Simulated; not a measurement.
**Ga2S3: ³³S NMR of the central transition**

Cell: a COD entry, ions relaxed with PBE at fixed cell.

Space group Cc (No. 9); a = 11.1070, b = 6.3950, c = 7.0210 Å, β = 121.17°.

| site | Wyckoff | site symmetry | x | y | z |
| --- | --- | --- | --- | --- | --- |
| Ga1 | 4a | 1 | 0.5415 | 0.9028 | 0.1242 |
| Ga3 | 4a | 1 | 0.2001 | 0.9322 | 0.1158 |
| S5 | 4a | 1 | 0.4923 | 0.5843 | 0.9804 |
| S7 | 4a | 1 | 0.3385 | 0.9012 | 0.5026 |
| S9 | 4a | 1 | 0.6770 | 0.0818 | 0.0098 |

One atom of each set is listed; the run and its k-mesh use a cell of 10 atoms with edges of 6.41, 6.41, 7.02 Å.

Computed with an electronic-structure code: DFT, PBE, plane waves and PAW, with spin–orbit coupling, 420 eV cutoff, Γ-centred 8×8×7 k-points, Fermi–Dirac smearing 0.02 eV.

³³S has I = 3/2 and Q = -69.40 mb (Pyykkö 2018); at 23.5 T its Larmor frequency is ν₀ = 76.9 MHz. Only the quadrupole interaction is simulated: positions count from each site's isotropic chemical shift, and shift anisotropy, dipolar and J coupling are left out.

Task: Give C_Q, η, the quadrupolar product P_Q = |C_Q|(1 + η²/3)^½, the second-order isotropic shift and the breadth of the pattern (static powder) for each S site.

Result: 

```json
{"site": "S5", "first shell": "2 Ga at 2.21 Å, angle 105°", "C_Q (MHz)": "25.9", "η": "0.49", "P_Q (MHz)": "26.9", "δ_QIS (ppm)": "-3059", "breadth (kHz)": "1633"}
{"site": "S7", "first shell": "3 Ga at 2.32–2.34 Å", "C_Q (MHz)": "15.7", "η": "0.11", "P_Q (MHz)": "15.8", "δ_QIS (ppm)": "-1051", "breadth (kHz)": "459"}
{"site": "S9", "first shell": "3 Ga at 2.32–2.34 Å", "C_Q (MHz)": "16.1", "η": "0.04", "P_Q (MHz)": "16.1", "δ_QIS (ppm)": "-1091", "breadth (kHz)": "452"}
```

δ_QIS = −(ν_Q²/30ν₀²)[I(I+1) − 3/4](1 + η²/3) × 10⁶ ppm with ν_Q = 3|C_Q|/[2I(2I−1)]; it falls as 1/B₀² in ppm, and the breadth as 1/B₀ in kHz.

At S7 and S9 V_zz stands upright on the plane through its three neighbours (within 2°) in each case. At S5 V_zz stands upright on the plane of its two bonds (within 1°).

With ν_Q/ν₀ up to 0.17, terms beyond second order are no longer negligible.

The run behind this (10 atoms in its input) took 8 min of wall time on 4 threads of Intel Xeon Platinum 8488C (Sapphire Rapids). Command: `dft run input.yaml --threads 4 --pin off --max-ram 8192MiB --backend cpu --events-out ev --progress --plain --runs-dir out`. The host was shared, and the program was a development build.
